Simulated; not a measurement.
**Charge transition levels of Ca started on a Ga site in wurtzite GaN**

Supercell of 96 atoms (a = 9.548 Å, b = 11.025 Å, c = 10.371 Å, α = 90.00°, β = 90.00°, γ = 90.00°), the single k point (¼, ¼, ¼) without its symmetry partners, the program with PAW and plane waves, without spin–orbit coupling. Each charge state was relaxed with PBEsol; other functionals are single points on PBEsol atoms; where several starts ran, each row takes the lowest. The valence top and gap of the host come from its small cell on a dense mesh, with the band extrema sought between the mesh points, lined up by the mean potential. Energies hold the monopole and alignment terms (assumed dielectric constant 9.5) and put the Fermi level at the host's valence top.

PBEsol (host gap 1.87 eV):

```csv
charge,energy less that of q = 0 (eV),moment (μB),nearest atoms to the placed atom or the middle of the vacant sites (Å)
0*,0.000,1.0,"N 2.21, N 2.22, N 2.22, N 2.24"
−2*,3.722,0.0,"N 2.20, N 2.20, N 2.21, N 2.23"
```

Q: Where do the PBEsol transition levels lie? A level (q/q′) is [E(q′) − E(q)]/(q − q′).

A: Among the charges computed, from the valence top: (0/−2) at 1.86 eV (with a starred state), across charges that are missing here (it is a level only if those are never the lowest).

r²SCAN (host gap 2.35 eV):

| charge | energy less that of q = 0 (eV) | moment (μB) | nearest atoms to the placed atom or the middle of the vacant sites (Å) |
| --- | --- | --- | --- |
| 0 | 0.000 | 1.0 | N 2.21, N 2.22, N 2.22, N 2.23 |
| −2* | 4.240 | 0.6 | N 2.20, N 2.20, N 2.21, N 2.23 |

Q: Where do the r²SCAN transition levels lie? A level (q/q′) is [E(q′) − E(q)]/(q − q′).

A: Among the charges computed, from the valence top: (0/−2) at 2.12 eV (with a starred state), across charges that are missing here (it is a level only if those are never the lowest).

* the charge sits partly or wholly in a band of the host, so this cell can't place a level with this state, and a match or miss with it says little.

A level within a few tenths of an eV of an edge may be shallow, or near the edge only because that functional's gap is too small. A cell of this size at one k point can't place a shallow carrier.

Semilocal functionals tend to spread a hole or an electron that a hybrid traps.

By PBEsol the host's top filled band at this k point lies 0.13 eV below the valence top and its lowest empty band 1.00 eV above the conduction edge. By r²SCAN the host's top filled band at this k point lies 0.14 eV below the valence top and its lowest empty band 0.98 eV above the conduction edge. A charge in those bands shifts the levels by as much, and the point-charge term doesn't apply to it.

The missing charge state is the one that matters most. Divalent Ca on a trivalent Ga site is a single acceptor: the neutral centre lacks one electron, consistent with its moment of 1.0 μB, and the singly negative state fills the valence shell. A further electron has no obvious acceptor orbital to enter and probably goes into the conduction band. The computed (0/−2) crossings therefore most likely average hole filling with band filling, and shouldn't be read as a deep double-acceptor level.

The doubly negative cell has an odd electron count, so its moments of 0.0 and 0.6 μB suggest fractional occupation across the spin channels rather than a closed shell or a partly quenched local spin.

The Ca–N distances of 2.21 to 2.24 Å in the neutral state exceed the usual Ga–N bond, as expected for the larger Ca ion pushing its neighbours outward. The acceptor's ionisation energy, set by the (0/−) level, remains undetermined.

Wall time of the runs, where recorded: PBEsol single point (4 runs), 0.9 to 21 s each on 2 to 8 threads, plus one NVIDIA GB300 GPU for one of the runs; PBEsol relaxation (2 runs, 96 atoms), 9 to 13 s each on one NVIDIA GB200 or H100 GPU, with 8 to 11 threads; r2SCAN single point (6 runs), 1.5 to 43 s each on 2 to 11 threads, plus one NVIDIA GB300 or H100 GPU for 3 of the runs. They ran on 2 to 11 threads of AMD EPYC 7R13 or Arm Neoverse V2 (where recorded), plus one NVIDIA GB200 or GB300 or H100 GPU for 6 of the runs. The times give a sense of scale, and aren't a controlled comparison. Some machines were shared, so the times are rough. The program was a development build.
